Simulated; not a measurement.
**Stability checks on a candidate for CsH**

The structure comes from a generated guess, relaxed at this level; another structure or a mixture of phases may lie lower.

Theory: DFT PBE, scalar-relativistic, plane waves, PAW. Settings of the last relaxation (8-atom cell): 420 eV, 6×6×2 k points, Gaussian smearing of 0.02 eV, no spin polarisation.

Space group P6_3mc (No. 186). a = 4.995 Å, b = 4.995 Å, c = 15.835 Å, α = 90.00°, β = 90.00°, γ = 120.00°
| atom | site | symmetry | x | y | z |
| --- | --- | --- | --- | --- | --- |
| Cs | 2a | 3m. | 0.0000 | 0.0000 | 0.9970 |
| Cs | 2b | 3m. | 0.3333 | 0.6667 | 0.2481 |
| H | 2a | 3m. | 0.0000 | 0.0000 | 0.1896 |
| H | 2b | 3m. | 0.3333 | 0.6667 | 0.4384 |

Energies over the elements count from the elements' standard structures at the same level (H₂ as a molecule), with no fitted energy shifts.

**Question.** These tests were run: energy against the elements; random kick, then relaxation without symmetry; phonons on a 2×2×1 q mesh. What do they show?

**Answer.**

```json
{"test": "energy against the elements", "result": "−0.110 eV/atom"}
{"test": "random kick, then relaxation without symmetry", "result": "returns"}
{"test": "phonons on a 2×2×1 q mesh", "result": "no imaginary mode on the mesh"}
```

It fails none of these tests. Other phases of the system weren't compared here, so this isn't yet thermodynamic stability.

With hydrogen, zero-point motion can shift formation energies by some tens of meV/atom. The kick test ran on a coarse mesh. The run for the phonons used a 6×6×2 k mesh.

Wall-clock times, where recorded: PBE single point (8 atoms), 10 s; PBE cell relaxation (8 atoms), 2.5 min; PBE phonon run, 22 min. They ran on one thread of Arm Neoverse N1. Launch command: `dft run input.yaml --threads 1 --pin off --max-ram 2560MiB --backend cpu --events-out ev --progress --plain --runs-dir out`. The times give a sense of scale, and aren't a controlled comparison. The hosts were shared, and the program was a development build.
